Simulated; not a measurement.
input.yaml

```yaml
crystal:
  lattice:
    - [3.4144329972, 0.0, 0.0]
    - [0.0, 3.4144329972, 0.0]
    - [0.0, 0.0, 3.4144329972]
  atoms:
    - { symbol: Na, position: [0.0, 0.0, 0.0] }
hamiltonian:
  xc: pbe
  pseudopotentials:
    kind: paw
    paw:
      Na: "pseudopotentials/Na.paw"
basis:
  ecutwfc: 420
  fft_grid_basis: typed
kpoints:
  mp_grid: { grid: [10, 10, 10], shift: [0, 0, 0] }
magnetization:
  spin_polarized: false
scf:
  occupations: { method: fermi_dirac, width: 0.1 }
  lower_state_search: "off"
output:
  stress: true
  write_density: true
  write_potential: true
  elf: true
  volumetric_format: npy
```

and its output:

```
Engine: dft, x86_64-unknown-linux-gnu
Pseudopotentials: kind: paw
Pseudopotential: Na, paw, valence charge 9, recommended cutoff 420 eV (normal) 
Functional definition: PBE
  parameter kappa = 0.804
  parameter beta = 0.06672455060314922
  exchange = pbe_x(kappa = kappa, mu = beta*pi^2/3)
  correlation = pbe_c(beta = beta)
Crystal: 1 atoms, lattice volume = 39.807 Å³
Basis set: ecut = 420 eV, 751 PW (Γ)
Bands: 9, of which v1, the nominal top of the filled ones, is band 5 counted from 1 (4 counted from 0)
Symmetry: 48 space group operations
Space group: Pm-3m (ITA 221), of the structure as read, at distance tolerance 3.4e-5 Å
k-points: 56 of 1000
Non-local potential: Na, projectors of the file, l = 0: 3, l = 1: 2, l = 2: 1
PAW form: soft (Blöchl's): semilocal exchange-correlation on the pseudo side does not see the compensation charge
PAW one-centre angular grid: Na, 110 points (default); XC on 64 Gauss nodes
Initial density: superposition of atomic densities (neutral atoms: chi_scale 0, normalization atom), corrected by the library's trained network
Initial wavefunctions: pseudopotential atomic-orbital guess
Functional: x = pbe(κ = 0.804, μ = 0.2195149727645171), c = pbe(β = 0.06672455060314922)
SCF iter   1: F=—  HF=-1486.306693 eV  |F-HF|=—  |Δ(HF+E_count)|=         —  Δρ=5.41e-4  dr2=1.68e-4  ethr=1.77e-3  ⟨swp⟩=5.1  Hψ=3256  notcnv=0
SCF iter   2: F=—  HF=-1486.306580 eV  |F-HF|=—  |Δ(HF+E_count)|=   1.13e-4  Δρ=3.37e-4  dr2=8.83e-5  ethr=1.87e-6  ⟨swp⟩=2.0  Hψ=1202  notcnv=0
SCF iter   3: F=—  HF=-1486.306620 eV  |F-HF|=—  |Δ(HF+E_count)|=   4.04e-5  Δρ=2.69e-4  dr2=1.46e-5  ethr=9.82e-7  ⟨swp⟩=2.0  Hψ=693  notcnv=0
SCF iter   4: F=—  HF=-1486.306616 eV  |F-HF|=—  |Δ(HF+E_count)|=   4.53e-6  Δρ=9.86e-5  dr2=1.94e-6  ethr=1.62e-7  ⟨swp⟩=2.4  Hψ=756  notcnv=0
SCF iter   5: F=—  HF=-1486.306615 eV  |F-HF|=—  |Δ(HF+E_count)|=   4.64e-7  Δρ=5.48e-5  dr2=4.82e-7  ethr=2.15e-8  ⟨swp⟩=2.0  Hψ=737  notcnv=0
SCF iter   6: F=-1486.306615 eV  HF=-1486.306615 eV  |F-HF|=9.68e-8  |Δ(HF+E_count)|=   2.88e-7  Δρ=2.10e-5  dr2=6.97e-8  ethr=1.11e-9  ⟨swp⟩=5.8  Hψ=2573  notcnv=0
SCF 1 converged in 6 iterations: F = -1486.306615 eV  dr2 = 6.97e-8
SCF converged after 6 iterations
Free energy (F): -1486.306615 eV
Harris-Foulkes:  -1486.306615 eV  (|F-HF|=9.68e-8)
Internal energy: -1486.290516 eV  (E = F + TS)
E sigma→0 (E₀):  -1486.298565 eV
Entropy (-TS):   -0.016099 eV (-16.099 meV/atom)
Fermi energy:    1.513163 eV
--- Per-component energies (eV) ---
  E_band       = -245.335465
  E_kinetic    = 120.071228
  E_local      = -1479.422138  (includes V_loc(G=0)·N_el)
  E_nonlocal   = 115.104613
  E_hartree    = 544.000484
  E_xc         = -38.262204
  E_vxc        = -49.158756  (∫ρ·V_xc dr)
  E_paw        = -263.171655  (= ΣΔE_a)
  E_vpaw       = -39.939005  (= ΣTr[D̂ρ^β])
  E_aug_tail   = -0.000030  (compensation charges beyond the density's cutoff)
  E_ewald      = -484.610813
  E_smearing   = -0.016099  (= −TS)
  E_closure    = -0.000000  (closes the sum)
  Σ components = -1486.306615   (vs F -1486.306615, Δ=0.00e0)
--- Stress (GPa, compression-positive) ---
       -0.011199       0.000000       0.000000
       -0.000000      -0.011199       0.000000
       -0.000000       0.000000      -0.011199
  P = ⅓ Tr σ = -0.0112 GPa (-0.112 kbar)
--- Band table (eV; the first three rows and the last of 56) ---
  k-point 0: bands = ["-51.7586", "-23.6579", "-23.6579", "-23.6579", "-1.6738", "9.6632", "9.6632", "10.9303", "10.9303"]
  k-point 1: bands = ["-51.7584", "-23.6623", "-23.6575", "-23.6575", "-1.5408", "8.2379", "9.7846", "11.0379", "11.0379"]
  k-point 2: bands = ["-51.7579", "-23.6739", "-23.6565", "-23.6565", "-1.1438", "6.3333", "10.1451", "11.3605", "11.3605"]
  k-point 55: bands = ["-51.7522", "-23.6931", "-23.6931", "-23.6931", "7.2881", "7.2881", "7.2881", "7.3801", "7.3801"]
```

Launched by

```sh
dft run input.yaml --threads 1 --pin off --max-ram 3584MiB --backend cpu --events-out ev --progress --plain --runs-dir out
```

On 1 thread of Intel(R) Xeon(R) Platinum 8259CL CPU @ 2.50GHz (Skylake/Cascade Lake) (shared host) this took about 2.5 s of wall time and 2.5 s of CPU time.
